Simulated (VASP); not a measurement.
# BeTe: GW0, energies updated in G on LDA, bands on a path

BeTe, F-43m (no. 216), 2 atoms in the cell. LDA, GW bands on a path; PAW potentials Te_GW, Be_GW (LDA set).

GW scheme: evGW0; Iterations: 3; Orbital cutoff (eV): 300; Response cutoff (eV): 160; Empty bands, in units of the plane waves under the response cutoff: 1; Frequency points: 96.

## Input

INCAR.step1:
```
ALGO = Normal
EDIFF = 1E-8
ENCUT = 300
GGA = CA
ISMEAR = 0
KPAR = 4
LASPH = True
LCHARG = False
LREAL = False
LWAVE = True
NELM = 150
PREC = Accurate
SIGMA = 0.05
```

INCAR.step2, as INCAR.step1 but for:
```
- ALGO = Normal
- NELM = 150
+ ALGO = Exact
+ ISTART = 1
+ LOPTICS = True
+ NBANDS = 196
+ NELM = 1
```

INCAR.step3:
```
ALGO = EVGW0
ENCUT = 300
ENCUTGW = 160
GGA = CA
ISMEAR = 0
ISTART = 1
KPAR = 4
LASPH = True
LCHARG = False
LREAL = False
LWAVE = False
NBANDS = 196
NBANDSGW = 12
NELMGW = 3
NOMEGA = 96
OMEGAMAX = 20
PREC = Accurate
PRECFOCK = Fast
SIGMA = 0.05
```

KPOINTS:
```
k-points
0
Gamma
  6 6 6
```

KPOINTS_OPT:
```
path GXWKGLUWLK,UX
12
line-mode
reciprocal
 0.0000000000  0.0000000000  0.0000000000  G
 0.5000000000  0.0000000000  0.5000000000  X

 0.5000000000  0.0000000000  0.5000000000  X
 0.5000000000  0.2500000000  0.7500000000  W

 0.5000000000  0.2500000000  0.7500000000  W
 0.3750000000  0.3750000000  0.7500000000  K

 0.3750000000  0.3750000000  0.7500000000  K
 0.0000000000  0.0000000000  0.0000000000  G

 0.0000000000  0.0000000000  0.0000000000  G
 0.5000000000  0.5000000000  0.5000000000  L

 0.5000000000  0.5000000000  0.5000000000  L
 0.6250000000  0.2500000000  0.6250000000  U

 0.6250000000  0.2500000000  0.6250000000  U
 0.5000000000  0.2500000000  0.7500000000  W

 0.5000000000  0.2500000000  0.7500000000  W
 0.5000000000  0.5000000000  0.5000000000  L

 0.5000000000  0.5000000000  0.5000000000  L
 0.3750000000  0.3750000000  0.7500000000  K

 0.6250000000  0.2500000000  0.6250000000  U
 0.5000000000  0.0000000000  0.5000000000  X
```

POSCAR:
```
BeTe
1.0
    0.0000000000      2.7700000000      2.7700000000
    2.7700000000      0.0000000000      2.7700000000
    2.7700000000      2.7700000000      0.0000000000
Te Be
1 1
Direct
    0.7500000000      0.7500000000      0.7500000000
    0.0000000000      0.0000000000      0.0000000000
```

Commands (each step's output is kept before the next begins):
```
cat potpaw_LDA.64/Te_GW/POTCAR potpaw_LDA.64/Be_GW/POTCAR > POTCAR
cp INCAR.step1 INCAR
mpirun -np 4 vasp_std > vasp.out
rm KPOINTS_OPT
cp INCAR.step2 INCAR
mpirun -np 4 vasp_std > vasp.out
cp INCAR.step3 INCAR
mpirun -np 4 vasp_std > vasp.out
```

## Result

- Quasiparticle gap on the path (eV): 2.78
- Starting gap on the path (eV): 1.75
- Direct quasiparticle gap on the path (eV): 4.75
- Direct starting gap on the path (eV): 3.56
- Correction of the gap between the band edges on the mesh (eV): 1.03
- Shift of the valence top (eV): -0.66
- Shift of the conduction bottom (eV): 0.36

Band edges at the points of the path that lie on the mesh, from the valence top (eV):

| point | highest filled, start | highest filled, quasiparticle | lowest empty, start | lowest empty, quasiparticle |
|---|---|---|---|---|
| G | 0.00 | 0.00 | 3.56 | 4.75 |
| X | -2.83 | -2.98 | 1.75 | 2.78 |
| L | -1.22 | -1.27 | 3.20 | 4.33 |

The bands on the path are those of LDA moved by quasiparticle shifts. At path points that lie on the mesh the shifts are the computed ones, and between them they are interpolated.

Limits: spin-orbit coupling is left out, which can change the gap by several tenths of an eV or more with Te.

VASP 6.6.1 took 211 s on 4 cores (Intel Xeon 6975P-C (Granite Rapids)), a shared host.
